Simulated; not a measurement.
# How far is PAW off for PtS?

```
Pt S
1.0
     3.61730    0.00000    0.00000
    -1.80865    3.13267    0.00000
     0.00000    0.00000    6.83729
Pt S
2 2
Direct
  0.33333 0.66667 0.01671
  0.66667 0.33333 0.51671
  0.33333 0.66667 0.35929
  0.66667 0.33333 0.85929
```

Atom numbers follow the list: Pt1, Pt2, S3, S4.

The cell was built from the wurtzite type and relaxed in the same program, and has space group P6_3mc; it needn't be a known or the stable phase.

No spin–orbit coupling, which matters for the heavy atoms here.

Levels of theory: DFT, PBE, PAW with the program's default frozen-core files, scalar-relativistic; DFT, PBE, all-electron PAW with datasets made for the crystal, scalar-relativistic; DFT, PBE, all-electron LAPW, scalar-relativistic.

For PAW: a Γ-centred 12×12×7 k mesh, Fermi–Dirac smearing of 0.08 eV, cutoff 420 eV, no spin polarisation. The crystal-made all-electron datasets (AE datasets) take a cutoff of 320 eV at this cell. LAPW targets a basis error of 0.5 meV/atom. The runs share mesh, smearing and spin set-up. Plane-wave (PAW) pressures include the program's estimate of the Pulay term.

Stress and pressure are positive in compression.

No spin–orbit coupling: at heavy atoms the gradients can be off by tens of per cent for that reason.

In a metal, gradients converge slowly with the k mesh: the values move by tens of per cent from one mesh to another, at times in sign, so only the comparison on one mesh counts.

Levels count from the Fermi level.

```csv
quantity,PAW,AE datasets,LAPW
pressure (GPa),0.00,0.05,0.06
highest filled level at L (eV),-0.042,-0.042,-0.042
lowest empty level at L (eV),3.709,3.708,3.708
highest filled level at H (eV),-0.063,-0.062,-0.062
lowest empty level at H (eV),4.921,4.919,4.919
highest filled level at M (eV),-0.445,-0.446,-0.446
lowest empty level at M (eV),1.185,1.185,1.185
field gradient Vzz at Pt1 (10²¹ V/m²),-16.11,-16.40,–
field gradient Vzz at S3 (10²¹ V/m²),-0.57,-0.58,–
```

PAW's pressure differs from the LAPW value by -0.06 GPa. Datasets made for the crystal and LAPW share parts of one code, so their agreement isn't an independent check.

Timing: 3 timed runs behind this (inputs of 4 atoms) needed 67 s to 6.4 min of wall time each, on one thread (processor not recorded). Launch command: `dft run input.yaml --threads 1 --pin off --max-ram 3072MiB --backend cpu --events-out ev --progress --plain --runs-dir out`. The program was a development build.
